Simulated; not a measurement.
The calculation used DFT PBE, scalar-relativistic, plane waves, PAW. Settings: cutoff 420 eV, Γ-centred meshes spaced at most about 0.3 Å⁻¹, and about 0.25 Å⁻¹ or finer for metals (2π included), Gaussian smearing. No spin polarisation.

All energies are static (0 K, no zero-point motion).

Task: Order these relaxed structures of SiSn2 by energy, lowest first, with the energy over the lowest of them.
A.

```cif
data_structure
_symmetry_space_group_name_H-M 'P6/mmm'
_symmetry_Int_Tables_number 191
_cell_length_a 5.2805
_cell_length_b 5.2805
_cell_length_c 3.0177
_cell_angle_alpha 90.000
_cell_angle_beta 90.000
_cell_angle_gamma 120.000
_cell_volume 72.87
loop_
_atom_site_label
_atom_site_type_symbol
_atom_site_symmetry_multiplicity
_atom_site_Wyckoff_symbol
_atom_site_fract_x
_atom_site_fract_y
_atom_site_fract_z
_atom_site_occupancy
Si1 Si 1 a 0.00000 0.00000 0.00000 1
Sn1 Sn 2 d 0.33333 0.66667 0.50000 1
```

B.

```cif
data_structure
_symmetry_space_group_name_H-M 'P6_3/mmc'
_symmetry_Int_Tables_number 194
_cell_length_a 3.9358
_cell_length_b 3.9358
_cell_length_c 11.8971
_cell_angle_alpha 90.000
_cell_angle_beta 90.000
_cell_angle_gamma 120.000
_cell_volume 159.60
loop_
_atom_site_label
_atom_site_type_symbol
_atom_site_symmetry_multiplicity
_atom_site_Wyckoff_symbol
_atom_site_fract_x
_atom_site_fract_y
_atom_site_fract_z
_atom_site_occupancy
Si1 Si 2 d 0.33333 0.66667 0.75000 1
Sn1 Sn 4 f 0.33333 0.66667 0.11373 1
```

C.

```cif
data_structure
_symmetry_space_group_name_H-M 'P6_3/mmc'
_symmetry_Int_Tables_number 194
_cell_length_a 3.2695
_cell_length_b 3.2695
_cell_length_c 15.5512
_cell_angle_alpha 90.000
_cell_angle_beta 90.000
_cell_angle_gamma 120.000
_cell_volume 143.97
loop_
_atom_site_label
_atom_site_type_symbol
_atom_site_symmetry_multiplicity
_atom_site_Wyckoff_symbol
_atom_site_fract_x
_atom_site_fract_y
_atom_site_fract_z
_atom_site_occupancy
Si1 Si 2 c 0.66667 0.33333 0.75000 1
Sn1 Sn 4 f 0.66667 0.33333 0.09682 1
```

D.

```cif
data_structure
_symmetry_space_group_name_H-M 'P-3m1'
_symmetry_Int_Tables_number 164
_cell_length_a 4.4234
_cell_length_b 4.4234
_cell_length_c 10.9019
_cell_angle_alpha 90.000
_cell_angle_beta 90.000
_cell_angle_gamma 120.000
_cell_volume 184.73
loop_
_atom_site_label
_atom_site_type_symbol
_atom_site_symmetry_multiplicity
_atom_site_Wyckoff_symbol
_atom_site_fract_x
_atom_site_fract_y
_atom_site_fract_z
_atom_site_occupancy
Si1 Si 2 d 0.66667 0.33333 0.20835 1
Sn1 Sn 2 d 0.33333 0.66667 0.55141 1
Sn2 Sn 2 c 0.00000 0.00000 0.86749 1
```

Result: D (0 meV/atom), B (96 meV/atom), C (224 meV/atom), A (324 meV/atom). Forms: D P-3m1; B 2H molybdenite type, P6_3/mmc; C 2H molybdenite type, P6_3/mmc; A P6/mmm. Counting Si atoms around Sn (those within 1.25 times the shortest such distance or 1.15 times the sum of covalent radii; the shortest distance is added where it is long for a bond; a slash parts the counts of unlike sites): D has Sn 1/3; B has Sn 3; C has Sn 3 from 3.0 Å; A has Sn 6 from 3.4 Å. All come from invented guesses. The lowest form computed isn't among them: it has Si and Sn ordered on diamond sites, space group P-3m1 (No. 164), 30.7 Å³/atom and lies 27 meV/atom below the best shown. Even the lowest of the cells shown lies +0.14 eV/atom against the elements.

Weakly bound directions are ill-defined at this level, which has no dispersion term (P6_3/mmc at 26.6 Å³/atom, P6_3/mmc at 24.0 Å³/atom), and this can change margins and order among such cells. Cells relaxed within their symmetry can be saddle points. Some types were kept out of the candidates beforehand, so the set may lack a known form.
